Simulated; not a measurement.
Theory: DFT PBE, scalar-relativistic, plane waves, PAW. Settings: cutoff 420 eV, Γ-centred meshes spaced at most about 0.3 Å⁻¹, and about 0.25 Å⁻¹ or finer for metals (2π included), Gaussian smearing. No spin polarisation.

All energies are static (0 K, no zero-point motion).

Compare these two cells of ScSb3S, each relaxed at this level.

A.

```
Sc Sb S
1.0
     4.57368    0.00000    0.00000
     0.00000    4.57368    0.00000
     0.00000    0.00000    7.73571
Sc Sb S
1 3 1
Direct
  0.00000 0.00000 0.18687
  0.50000 0.50000 0.10288
  0.00000 0.50000 0.42556
  0.50000 0.00000 0.42556
  0.50000 0.50000 0.62702
```

B.

```
Sc Sb S
1.0
     6.19990    0.00000    0.00000
    -3.09995    5.36927    0.00000
     0.00000    0.00000    4.81073
Sc Sb S
1 3 1
Direct
  0.00000 0.00000 0.00000
  0.50000 0.00000 0.00000
  0.00000 0.50000 0.00000
  0.50000 0.50000 0.00000
  0.00000 0.00000 0.50000
```

Question: Which would you expect to be lower, and how large is the difference?

Answer: B is lower, by 59 meV/atom. A has space group P4mm (No. 99), 32.4 Å³/atom and no gap on its mesh; B has space group P6/mmm (No. 191), 32.0 Å³/atom and no gap. Counting S or Sb atoms around Sc (for each partner element, those within 1.25 times its shortest distance or 1.15 times the sum of covalent radii, where it is the nearest in units of that sum or under 1.3; a plus sign parts groups by distance over the sum of covalent radii), A has Sc 8 and B has Sc 2+6. In A, Sc has 4 Sb at 2.94 Å and 4 Sb at 3.30 Å; Sb on a site of symmetry 4mm is surrounded by 4 Sc at 3.30 Å, 4 Sb at 3.39 Å, 1 S at 3.68 Å and 1 S at 4.05 Å; around S lie 4 Sb at 2.77 Å, 1 Sb at 3.68 Å and 1 Sb at 4.05 Å; 1 more site not described. In B, Sc has 2 S at 2.41 Å and 6 Sb at 3.10 Å; Sb has 4 Sb at 3.10 Å and 2 Sc at 3.10 Å; S has 2 Sc at 2.41 Å. Both come from invented guesses.

Weakly bound directions are ill-defined at this level, which has no dispersion term (P4mm), and this can change margins and order among such cells. These runs have no spin–orbit coupling, which can matter for Sb. Cells relaxed within their symmetry can be saddle points.
